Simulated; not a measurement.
Property card for CsI₄

Method: DFT PBE, scalar-relativistic, plane waves, PAW.

Cutoff 420 eV; k points 12×12×12 on the computed 5-atom cell (Γ-centred); Gaussian smearing, width 0.10 eV; no spin polarisation.

The structure is relaxed at this level of theory with its symmetry kept, and needn't be the ground state of this composition.

Space group I4/mmm (No. 139), tetragonal, a = 4.896 Å, c = 20.032 Å. Around Cs lie 8 I at 3.81 Å; around I on a site of symmetry 4mm lie 1 I at 3.19 Å and 4 Cs at 3.81 Å; I on a site of symmetry -4m2 has 4 I at 3.46 Å.

| Quantity | Value |
| --- | --- |
| Volume per atom | 48.01 Å³ |
| Formation energy from the elements' standard states (uncorrected) | -0.433 eV/atom |
| Kohn–Sham band gap | none (metal) |
| Density of states at the Fermi level | 3.8 states/eV per cell |
| Orbital (Löwdin) character within 0.5 eV of the Fermi level | I 5p 98 % |
| Bader charge by site (e) | Cs (1 in the cell) 0.80, I (2 in the cell) -0.34, I (2 in the cell) -0.06 |

Spin-orbit coupling is left out, which matters for the bands of heavy elements. The cell holds layers, chains or molecules and no dispersion correction was added, so their binding is poorly described. Spin polarisation was left out, and a magnetic state may lie lower.

The cell was found from a structure generator's guess, not taken from experiment. Löwdin shares on free-atom orbitals overweight diffuse shells.

Wall times with 5 atoms in the input, where recorded: PBE single point, 4.2 min; PBE cell relaxation, 5.5 min. They ran on one thread of AMD EPYC 7B13 (Zen 3). Launch command: `dft run input.yaml --threads 1 --pin off --max-ram 2560MiB --backend cpu --events-out ev --progress --plain --runs-dir out`. Each time covers all that its run computed. The hosts were shared with other jobs. The program was a development build.
